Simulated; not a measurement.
# The Lu atom: HSE06 and PBE0 beside PBE

How do the levels and moments change when part of the exchange is made exact, and what does it cost? PBE is run first for comparison.

Computed with an electronic-structure code (DFT, plane waves (420 eV) with PBE-made PAW files, scalar-relativistic; functionals as named at each step, unless a step says otherwise).

**1. The system as given**

Periodic box: 14.0 × 14.4 × 14.8 Å.

Coordinates:

```xyz
1
Lattice="14.0000 0.0000 0.0000 0.0000 14.4000 0.0000 0.0000 0.0000 14.8000" Properties=species:S:1:pos:R:3 pbc="T T T"
Lu    7.0000    7.2000    7.4000
```

**2. PBE**

The run with PBE.

File input.yaml:

```yaml
crystal:
  lattice:
    - [14.0, 0.0, 0.0]
    - [0.0, 14.4, 0.0]
    - [0.0, 0.0, 14.8]
  atoms:
    - { symbol: Lu, position: [0.5, 0.5, 0.5], spin: 1.0 }
  symmetry: { detect: false, time_reversal: true }
hamiltonian:
  xc: pbe
  pseudopotentials:
    kind: paw
    paw:
      Lu: "pseudopotentials/Lu.paw"
basis:
  ecutwfc: 420
  fft_grid_basis: typed
kpoints:
  mp_grid: { grid: [1, 1, 1], shift: [0, 0, 0] }
magnetization:
  spin_polarized: true
scf:
  occupations: { method: fermi_dirac, width: 0.01 }
```

Launch:

```sh
$ dft run input.yaml --threads 4 --pin off --max-ram 10240MiB --backend cpu --events-out ev --progress --plain --runs-dir out
```

What it wrote (excerpt; [...] marks lines left out):

```text
Warning: RAYON_NUM_THREADS=4 ignored (pool sized by the plan → 4); use --threads N
[...]
Pseudopotentials: kind: paw
Pseudopotential: Lu, paw, valence charge 25, recommended cutoff 420 eV (normal), <dir>
Functional definition: PBE
[...]
Crystal: 1 atoms, lattice volume = 2983.680 Å³
Basis set: ecut = 420 eV, 58327 PW (Γ)
Bands: 17, of which v1, the nominal top of the filled ones, is band 13 counted from 1 (12 counted from 0)
Symmetry: 1 space group operations
k-points: 1
[...]
Starting moments: Σ|m| = 1 μB on 1 of 1 site
[...]
SCF iter   1: F=—  HF=-14728.094024 eV  |F-HF|=—  |Δ(HF+E_count)|=         —  Δρ=2.10e-3 (↑2.10e-3 ↓7.92e-4)  dr2=6.77e-2  dr2_m=3.63e-2  M=1.000 μB ∫|m|=1.001 μB  β_m=0.30  ethr=2.69e-4  ⟨swp⟩=1.0  Hψ=432  notcnv=0
[...]
spin=Collinear: Resta preconditioning applied to the charge; magnetization (m = ρ↑ − ρ↓) channel mixes plain (no charge-response kernel on spin).
[...]
SCF iter  12: F=-14728.250107 eV  HF=-14728.250107 eV  |F-HF|=1.10e-9  |Δ(HF+E_count)|=   5.18e-9  Δρ=1.44e-7 (↑1.44e-7 ↓5.79e-8)  dr2=3.03e-10  dr2_m=2.02e-10  M=1.000 μB ∫|m|=1.252 μB  ethr=1.41e-11  ⟨swp⟩=2.5  Hψ=76  notcnv=0
[...]
iteration 12: the least curvature of the free energy that was read at this close is 0.001 (0.110 in the run's own bands): near zero (its residual is 0.002), and the free energy falls along no way that was tried (none was if the reading's last walks met no value under 0.05)
SCF converged after 12 iterations
Magnetization: 1.0000 μB (13.0000 up, 12.0000 down)
Absolute magnetization: 1.2643 μB (∫|ρ↑−ρ↓|, with the PAW one-centre terms)
Spin contamination: 0.0400 ħ² per cell (⟨S²⟩ above its minimum at these occupations)
Per-site moments (μB) at R_I (Å): [(0.9995640175670082, 5.775)]
Free energy (F): -14728.250107 eV
[...]
E sigma→0 (E₀):  -14728.250107 eV
Fermi energy:    -1.849411 eV
[...]
--- Band table (eV) ---
  k-point 0 ↑: bands = ["-60.7902", "-31.6344", "-31.4000", "-31.4000", "-9.5059", "-9.4798", "-9.4798", "-9.4034", "-9.4031", "-9.2663", "-9.2663", "-4.5538", "-2.0421", "-1.6561", "-1.6208", "-1.6207", "-1.3448", "-1.2461", "-1.2447", "-1.1078", "-0.1426"]
[...]
```

It took 24 s on 4 threads of Arm Neoverse V1, shared host; peak memory 1.6 GiB.

**3. HSE06**

The run with HSE06.

input.yaml, as its differences from that of step 2:

```diff
@@ -9,3 +9,3 @@
 hamiltonian:
-  xc: pbe
+  xc: hse06
   pseudopotentials:
```

Launch:

```sh
$ dft run input.yaml --threads 4 --pin off --max-ram 10240MiB --backend cpu --events-out ev --progress --plain --runs-dir out
```

What it wrote (excerpt; [...] marks lines left out):

```text
Warning: RAYON_NUM_THREADS=4 ignored (pool sized by the plan → 4); use --threads N
[...]
[... 2 set-up lines as earlier in the session ...]
Functional definition: HSE06
[...]
Crystal: 1 atoms, lattice volume = 2983.680 Å³
Basis set: ecut = 420 eV, 58327 PW (Γ)
Bands: 17, of which v1, the nominal top of the filled ones, is band 13 counted from 1 (12 counted from 0)
[... 1 set-up line as earlier in the session ...]
k-points: 1
[...]
Starting moments: Σ|m| = 1 μB on 1 of 1 site
[...]
SCF iter   1: F=—  HF=-14727.940117 eV  |F-HF|=—  |Δ(HF+E_count)|=         —  Δρ=6.24e-3 (↑5.45e-3 ↓6.24e-3)  dr2=1.36e-2  dr2_m=9.35e-1  M=1.000 μB ∫|m|=1.000 μB  β_m=0.30  ethr=4.57e-5  ⟨swp⟩=6.0  Hψ=210  notcnv=0
[...]
hybrid SCF converged: 2 outer / 11 inner (+21 warm-up), last move |dexx| = 1.59e-6 eV, tail = 2.00e-7 eV
Magnetization: 1.0000 μB (13.0000 up, 12.0000 down)
Absolute magnetization: 1.2645 μB (∫|ρ↑−ρ↓|, with the PAW one-centre terms)
Spin contamination: 0.0394 ħ² per cell (⟨S²⟩ above its minimum at these occupations)
Per-site moments (μB) at R_I (Å): [(0.9997793185443102, 5.775)]
Free energy (F): -14728.134747 eV
Frozen-core exchange: fock
[...]
E sigma→0 (E₀):  -14728.134747 eV
Fermi energy:    -1.815941 eV
[...]
--- Band table (eV) ---
  k-point 0 ↑: bands = ["-63.8938", "-33.3276", "-33.2537", "-33.2536", "-12.3735", "-12.3497", "-12.3496", "-12.2826", "-12.2741", "-12.1559", "-12.1559", "-4.7341", "-2.5369", "-1.0893"]
[...]
  guard bands above this table: 3 of the run's 17 bands. The solve was not asked for them (output.publish_guard_bands: true or output.eigenvalues: true publishes all)
```

Run time: 37 s. Hardware: 4 threads of Arm Neoverse V1, shared host; peak memory 2.7 GiB.

**4. PBE0**

The run with PBE0.

input.yaml, as its differences from that of step 3:

```diff
@@ -9,3 +9,3 @@
 hamiltonian:
-  xc: hse06
+  xc: pbe0
   pseudopotentials:
```

Launch:

```sh
$ dft run input.yaml --threads 4 --pin off --max-ram 10240MiB --backend cpu --events-out ev --progress --plain --runs-dir out
```

What it wrote (excerpt; [...] marks lines left out):

```text
Warning: RAYON_NUM_THREADS=4 ignored (pool sized by the plan → 4); use --threads N
[...]
[... 2 set-up lines as earlier in the session ...]
Functional definition: PBE0
[...]
Crystal: 1 atoms, lattice volume = 2983.680 Å³
Basis set: ecut = 420 eV, 58327 PW (Γ)
Bands: 17, of which v1, the nominal top of the filled ones, is band 13 counted from 1 (12 counted from 0)
[... 1 set-up line as earlier in the session ...]
k-points: 1
[...]
Starting moments: Σ|m| = 1 μB on 1 of 1 site
[...]
SCF iter   1: F=—  HF=-14727.939877 eV  |F-HF|=—  |Δ(HF+E_count)|=         —  Δρ=6.24e-3 (↑5.46e-3 ↓6.24e-3)  dr2=1.34e-2  dr2_m=9.35e-1  M=1.000 μB ∫|m|=1.000 μB  β_m=0.30  ethr=4.51e-5  ⟨swp⟩=6.0  Hψ=207  notcnv=0
[...]
hybrid SCF converged: 2 outer / 11 inner (+23 warm-up), last move |dexx| = 2.73e-6 eV, tail = 3.20e-7 eV
Magnetization: 1.0000 μB (13.0000 up, 12.0000 down)
Absolute magnetization: 1.2600 μB (∫|ρ↑−ρ↓|, with the PAW one-centre terms)
Spin contamination: 0.0383 ħ² per cell (⟨S²⟩ above its minimum at these occupations)
Per-site moments (μB) at R_I (Å): [(0.9997723393071644, 5.775)]
Free energy (F): -14725.873530 eV
Frozen-core exchange: fock
[...]
E sigma→0 (E₀):  -14725.873530 eV
Fermi energy:    -1.842931 eV
[...]
--- Band table (eV) ---
  k-point 0 ↑: bands = ["-64.2784", "-33.7103", "-33.6398", "-33.6393", "-12.7685", "-12.7448", "-12.7444", "-12.6775", "-12.6689", "-12.5507", "-12.5507", "-5.1078", "-2.9088", "-0.7702"]
[...]
  guard bands above this table: 3 of the run's 17 bands. The solve was not asked for them (output.publish_guard_bands: true or output.eigenvalues: true publishes all)
```

Run time: 38 s. Hardware: 4 threads of Arm Neoverse V1, shared host; peak memory 2.7 GiB.

**5. The functionals compared**

```
functional  gap between levels  Fermi energy (eV)        magnetic state  SCF cycles  exchange loops  CPU time
       PBE             0.39 eV             -1.849  total moment 1.00 μB          12               -      85 s
     HSE06             1.45 eV             -1.816  total moment 1.00 μB          32               2     2 min
      PBE0             2.14 eV             -1.843  total moment 1.00 μB          34               2     2 min
```

**6. Summary of results**

| quantity | value |
| --- | --- |
| PBE: gap | 0.39 eV |
| PBE: magnetic state | total moment 1.00 μB |
| HSE06: gap | 1.45 eV |
| HSE06: magnetic state | total moment 1.00 μB |
| HSE06: SCF cycles, exchange loops | 32, 2 |
| HSE06: CPU time over that of PBE | 1.4 |
| PBE0: gap | 2.14 eV |
| PBE0: magnetic state | total moment 1.00 μB |
| PBE0: SCF cycles, exchange loops | 34, 2 |
| PBE0: CPU time over that of PBE | 1.4 |
| HSE06: above the element's usual form (hcp) | 3.99 eV/atom |

In words: Exact exchange widens the gap from 0.39 eV (PBE) to 1.45 eV (HSE06). HSE06 cost 1.4 times the CPU time of PBE. PBE0 gives a gap of 2.14 eV. HSE06 needed 2 outer loops of the exchange operator. The atom lies 3.99 eV above the element's usual form under HSE06 (from a run of its own). Absolute energies differ from functional to functional, by eV per atom at times, and say nothing by themselves.
